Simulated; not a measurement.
Kick test of a cell of LiBH4

The structure comes from a generated guess, relaxed at this level; another structure or a mixture of phases may lie lower.

Level of theory: DFT PBE, scalar-relativistic, plane waves, PAW. Plane waves to 420 eV, a k mesh through Γ of 8×8×8 on the computed 6-atom cell and Gaussian smearing (0.02 eV); no spin polarisation.

The cell below (6 atoms, space group I-4 (No. 82)) is relaxed within its symmetry.

```yaml
crystal:
  lattice:
    - [-2.12949, 2.12949, 2.87985]
    - [2.12949, -2.12949, 2.87985]
    - [2.12949, 2.12949, -2.87985]
  atoms:
    - { symbol: Li, position: [0.00000, 0.00000, 0.00000] }
    - { symbol: B, position: [0.25000, 0.75000, 0.50000] }
    - { symbol: H, position: [0.93612, 0.49276, 0.16997] }
    - { symbol: H, position: [0.23385, 0.06388, 0.55664] }
    - { symbol: H, position: [0.50724, 0.67721, 0.44336] }
    - { symbol: H, position: [0.32279, 0.76616, 0.83003] }
```

For the test a repeat of it with 12 atoms (edges 4.17, 4.17, 6.02 Å) was strained at random (σ = 1.5 % a component), the atoms were moved at random (σ = 0.10 Å), and all was relaxed again on a coarse 4×4×2 mesh (in the run’s order of axes) with 0.10 eV smearing, with no symmetry imposed.

Q: What happens?

A: It doesn't return. The energy falls by 7 meV/atom on that mesh, the volume changes by -0.6 %, and the end has space group P1 (No. 1) at a loose tolerance. Relaxed again on a 6×6×4 mesh with 0.02 eV smearing, the new structure lies 7 meV/atom below the first (mesh in the axes of the run's cell; the cell below is made exact in the group named). Space group P1 (No. 1), triclinic, a = 4.231 Å, b = 4.264 Å, c = 5.781 Å, α = 87.8°, β = 88.2°, γ = 88.9°. Around Li on its first site lie 6 H at 1.87–2.06 Å; around Li on its second site lie 8 H at 2.06–2.25 Å; around B on its first site lie 4 H at 1.22–1.23 Å; H on its first site has 1 B at 1.23 Å, 1 Li at 1.97 Å, 3 H at 1.99–2.01 Å and 1 Li at 2.24 Å; 8 more sites not described.

```cif
data_structure
_symmetry_space_group_name_H-M 'P 1'
_symmetry_Int_Tables_number 1
_cell_length_a 4.2309
_cell_length_b 4.2641
_cell_length_c 5.7814
_cell_angle_alpha 87.817
_cell_angle_beta 88.165
_cell_angle_gamma 88.902
_cell_volume 104.16
loop_
_atom_site_label
_atom_site_type_symbol
_atom_site_fract_x
_atom_site_fract_y
_atom_site_fract_z
_atom_site_occupancy
Li1 Li 0.94101 0.05029 0.99830 1
Li2 Li 0.52198 0.47957 0.49890 1
B1 B 0.01349 0.50048 0.72728 1
B2 B 0.49201 0.99436 0.27310 1
H1 H 0.22132 0.32822 0.80732 1
H2 H 0.53523 0.97714 0.48216 1
H3 H 0.07074 0.77109 0.76896 1
H4 H 0.58474 0.24811 0.19318 1
H5 H 0.75414 0.42397 0.80911 1
H6 H 0.20966 0.96816 0.24564 1
H7 H 0.01781 0.47882 0.51617 1
H8 H 0.63788 0.77979 0.17988 1
```

Wall-clock times, where recorded: PBE single point (12 atoms), 1.4 s; PBE cell relaxation (3 runs, 6 to 12 atoms), 4.5 to 40 s each. They ran on 4 threads of Arm Neoverse N1. Launch command: `dft run input.yaml --threads 4 --pin off --max-ram 8192MiB --backend cpu --events-out ev --progress --plain --runs-dir out`. This isn't a like-for-like benchmark. The hosts were shared with other jobs. The program was a development build.
